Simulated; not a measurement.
input.yaml

```yaml
crystal:
  lattice:
    - [2.9722761554, 0.0, 0.0]
    - [-1.4861380777, 2.5740666576, 0.0]
    - [0.0, 0.0, 4.6925171334]
  atoms:
    - { symbol: Ga, position: [0.3333333333, 0.6666666667, 0.25] }
    - { symbol: Ga, position: [0.6666666667, 0.3333333333, 0.75] }
hamiltonian:
  xc: lda
  pseudopotentials:
    kind: paw
    paw:
      Ga: "pseudopotentials/Ga.paw"
basis:
  ecutwfc: 420
  fft_grid_basis: typed
kpoints:
  mp_grid: { grid: [14, 14, 8], shift: [0, 0, 0] }
magnetization:
  spin_polarized: false
scf:
  occupations: { method: fermi_dirac, width: 0.1 }
  lower_state_search: "off"
output:
  stress: true
  write_density: true
  write_potential: true
  elf: true
  volumetric_format: npy
```

Terminal output

```
Warning: the record states the generating functional pbe (its physics header spells it `PBE`), which answers neither for hamiltonian.xc's functional nor for the lda family's — results may be inconsistent (PPs are generated against a specific XC)
Engine: dft, x86_64-unknown-linux-gnu
Pseudopotentials: kind: paw
Pseudopotential: Ga, paw, valence charge 13, recommended cutoff 420 eV (normal) 
Functional definition: SPW92
  exchange = slater_x
  correlation = pw_c
Crystal: 2 atoms, lattice volume = 35.902 Å³
Basis set: ecut = 420 eV, 687 PW (Γ)
Bands: 17, of which v1, the nominal top of the filled ones, is band 13 counted from 1 (12 counted from 0)
Symmetry: 24 space group operations
Space group: P63/mmc (ITA 194), of the structure as read, at distance tolerance 3.3e-5 Å
k-points: 120 of 1568
Non-local potential: Ga, projectors of the file, l = 0: 2, l = 1: 2, l = 2: 3, l = 3: 1
PAW form: soft (Blöchl's): semilocal exchange-correlation on the pseudo side does not see the compensation charge
PAW frozen core: Ga, regenerated for the run's functional, and the local potential with it (the file was generated under x = pbe(κ = 0.804, μ = 0.2195149727645171), c = pbe(β = 0.06672455060314922))
PAW one-centre angular grid: Ga, 590 points (default); XC on 64 Gauss nodes
Initial density: superposition of atomic densities (neutral atoms: chi_scale 0, normalization atom), corrected by the library's trained network
Initial wavefunctions: pseudopotential atomic-orbital guess
Functional: x = slater, c = lda
SCF iter   1: F=—  HF=-7413.837843 eV  |F-HF|=—  |Δ(HF+E_count)|=         —  Δρ=5.75e-3  dr2=4.93e-3  ethr=1.77e-3  ⟨swp⟩=5.1  Hψ=9671  notcnv=0
SCF iter   2: F=—  HF=-7413.835931 eV  |F-HF|=—  |Δ(HF+E_count)|=   1.91e-3  Δρ=3.22e-3  dr2=1.95e-3  ethr=1.90e-5  ⟨swp⟩=1.2  Hψ=3175  notcnv=0
SCF iter   3: F=—  HF=-7413.835426 eV  |F-HF|=—  |Δ(HF+E_count)|=   5.05e-4  Δρ=6.09e-4  dr2=6.02e-5  ethr=7.50e-6  ⟨swp⟩=2.1  Hψ=2473  notcnv=0
SCF iter   4: F=—  HF=-7413.835374 eV  |F-HF|=—  |Δ(HF+E_count)|=   5.24e-5  Δρ=2.89e-4  dr2=1.20e-5  ethr=2.31e-7  ⟨swp⟩=2.0  Hψ=3598  notcnv=0
iter 5 did not close the SCF: its close was put off for the readings that it lacked (scf_convergence_deferred on its scf_iter line)
SCF iter   5: F=-7413.835365 eV  HF=-7413.835365 eV  |F-HF|=1.81e-8  |Δ(HF+E_count)|=   8.27e-6  Δρ=2.32e-5  dr2=9.34e-8  ethr=4.62e-8  ⟨swp⟩=2.0  Hψ=3562  notcnv=0
SCF iter   6: F=-7413.835365 eV  HF=-7413.835365 eV  |F-HF|=8.88e-8  |Δ(HF+E_count)|=   7.26e-8  Δρ=1.47e-5  dr2=4.23e-8  ethr=3.59e-10  ⟨swp⟩=5.8  Hψ=12740  notcnv=0
SCF 1 converged in 6 iterations: F = -7413.835365 eV  dr2 = 4.23e-8
SCF converged after 6 iterations
Free energy (F): -7413.835365 eV
Harris-Foulkes:  -7413.835365 eV  (|F-HF|=8.88e-8)
Internal energy: -7413.808102 eV  (E = F + TS)
E sigma→0 (E₀):  -7413.821733 eV
Entropy (-TS):   -0.027264 eV (-13.632 meV/atom)
Fermi energy:    10.075480 eV
--- Per-component energies (eV) ---
  E_band       = -64.376750
  E_kinetic    = 231.211060
  E_local      = -3500.455526  (includes V_loc(G=0)·N_el)
  E_nonlocal   = 847.579662
  E_hartree    = 1645.358083
  E_xc         = -139.077059
  E_vxc        = -118.640326  (∫ρ·V_xc dr)
  E_paw        = -3818.024902  (= ΣΔE_a)
  E_vpaw       = -814.803128  (= ΣTr[D̂ρ^β])
  E_aug_tail   = -0.000259  (compensation charges beyond the density's cutoff)
  E_ewald      = -2683.856121
  E_core_change = 3.456960  (= ΣΔE_core)
  E_smearing   = -0.027264  (= −TS)
  E_closure    = -0.000000  (closes the sum)
  Σ components = -7413.835365   (vs F -7413.835365, Δ=0.00e0)
--- Stress (GPa, compression-positive) ---
       -2.159878       0.000000       0.000000
        0.000000      -2.159878       0.000000
        0.000000       0.000000      -1.941532
  P = ⅓ Tr σ = -2.0871 GPa (-20.871 kbar)
--- Band table (eV; the first three rows and the last of 120) ---
  k-point 0: bands = ["-5.0356", "-4.9239", "-4.9239", "-4.9227", "-4.8953", "-4.8953", "-4.8699", "-4.8699", "-4.7007", "-4.7007", "-1.3856", "5.4310", "6.0457", "19.5004", "19.5004", "21.6235", "21.6235"]
  k-point 1: bands = ["-5.0298", "-4.9335", "-4.9335", "-4.9246", "-4.9003", "-4.9003", "-4.8529", "-4.8529", "-4.7033", "-4.7033", "-1.2772", "4.0444", "7.6419", "19.5953", "19.5953", "21.6147", "21.6147"]
  k-point 2: bands = ["-5.0135", "-4.9452", "-4.9452", "-4.9315", "-4.9133", "-4.9133", "-4.8198", "-4.8198", "-4.7119", "-4.7119", "-0.9501", "2.6060", "9.7080", "19.6863", "19.8718", "19.8718", "21.5356"]
  k-point 119: bands = ["-5.0094", "-5.0094", "-4.9046", "-4.9046", "-4.8542", "-4.8542", "-4.8070", "-4.8070", "-4.6942", "-4.6942", "7.0481", "7.0481", "8.0523", "8.0523", "9.8297", "9.8297", "19.5317"]
```

Launched by

```sh
dft run input.yaml --threads 2 --pin off --max-ram 5120MiB --backend cpu --events-out ev --progress --plain --runs-dir out
```

On 2 threads of Intel(R) Xeon(R) Platinum 8375C CPU @ 2.90GHz (Ice Lake) (shared host) this took about 2.8 s of wall time and 5 s of CPU time.
